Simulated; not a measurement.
## Orderings of CuMo₇ on the bcc lattice

All numbers below come from DFT PBE, scalar-relativistic, plane waves, PAW. Settings: cutoff 420 eV, Γ-centred meshes spaced at most about 0.3 Å⁻¹, and about 0.25 Å⁻¹ or finer for metals (2π included), Gaussian smearing. No spin polarisation.

Temperature and zero-point effects are left out. Each row is a relaxed arrangement of Cu and Mo on shared sites of the bcc type. The column n gives the unlike atoms among the 8 nearest shared sites, averaged over those sites; energies count from the lowest row.

```csv
row,space group,source,atoms,n (of 8),V (Å³/atom),gap on mesh (eV),ΔE (meV/atom)
1,Cmmm (No. 65),invented,8,1.00,15.40,0,0
2,P4/mmm (No. 123),invented,8,2.00,15.35,0,52
3,Im-3m (No. 229),invented,8,2.00,15.40,0,?
```

The cell of row 3:

```cif
data_structure
_symmetry_space_group_name_H-M 'Im-3m'
_symmetry_Int_Tables_number 229
_cell_length_a 6.2692
_cell_length_b 6.2692
_cell_length_c 6.2692
_cell_angle_alpha 90.000
_cell_angle_beta 90.000
_cell_angle_gamma 90.000
_cell_volume 246.39
loop_
_atom_site_label
_atom_site_type_symbol
_atom_site_symmetry_multiplicity
_atom_site_Wyckoff_symbol
_atom_site_fract_x
_atom_site_fract_y
_atom_site_fract_z
_atom_site_occupancy
Cu1 Cu 2 a 0.00000 0.00000 0.00000 1
Mo1 Mo 6 b 0.50000 0.00000 0.00000 1
Mo2 Mo 8 c 0.25000 0.25000 0.25000 1
```

Q: Estimate the missing energy, and say where the row ranks.

A: 82 meV/atom, above row 2, the highest. The energy rises with n on the whole, though n alone doesn't fix it. Rows 2 and 3 share n and still differ by 30 meV/atom, so farther pairs, strain or a change of electronic state count too. Row 3: Around Cu lie 8 Mo at 2.71 Å and 6 Mo at 3.13 Å; Mo on a site of symmetry 4/mmm has 8 Mo at 2.71 Å, 2 Cu at 3.13 Å and 4 Mo at 3.13 Å; Mo on a site of symmetry -3m has 2 Cu at 2.71 Å, 6 Mo at 2.71 Å and 6 Mo at 3.13 Å.

For metals, differences of a few meV/atom aren't resolved. Only small cells were tried. Some structure types and database cells were kept out of the candidates from the start, so a known form may be missing.
